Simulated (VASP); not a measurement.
Runs of VASP 6.6.1 on Cd2SeS. Symmetry: P-4m2, No. 115, tetragonal system. Conventional cell: a = 4.060 Å, b = 4.060 Å, c = 5.742 Å, α = 90.00°, β = 90.00°, γ = 90.00°. Around S (site symmetry -4m2) lie 4 Cd at 2.49 Å. Cd (site symmetry 2mm) is surrounded by 2 S at 2.49 Å and 2 Se at 2.49 Å. Se (site symmetry -4m2) has 4 Cd at 2.49 Å as nearest neighbours. The cell was built by a generator and needn't be a form met in nature.

```csv
task,level,spin,cell,cutoff (eV),smearing,gap on the mesh (eV),pressure (GPa)
relaxation of cell and atoms,PBE,off,relaxed,600,fermi-dirac 0.02 eV,0.70,0.0
single point,PBE,"non-collinear, zero start, SOC","P-4m2, 27.07 Å³/atom",520,fermi-dirac 0.02 eV,-,1.7
single point,PBE,off,"P-4m2, 27.82 Å³/atom",520,fermi-dirac 0.02 eV,(a),0.3
single point,r2SCAN,off,"P-4m2, 27.07 Å³/atom",520,gaussian 0.01 eV,1.22,0.3
```

Alike in all rows: potentials or basis VASP PAW PBE potentials, release 64 (S, Cd, Se); k mesh 6 × 6 × 4.

Estimate the missing entries.

(a) 0.71.

Caveats: the volume moved by over 15 % at a fixed basis, so the end points are rough (some runs); the PAW data sets were made with another functional, which shifts forces and pressure a little (some runs).

A k mesh can miss the band edges, and rows without SOC leave out spin-orbit coupling on Cd, Se.

Wall times with 4 atoms in the input: PBE single point, 30 s; r2SCAN single point, 86 s; PBE cell relaxation, 2.6 min; PBE single point with spin-orbit coupling, 4 min. They ran on one MPI rank of Intel Xeon 6975P-C (Granite Rapids). Launch command of the longest: `mpirun -np 1 vasp_ncl > vasp.out`. The times give a sense of scale, and aren't a controlled comparison. The hosts were shared with other jobs, which can slow a run.
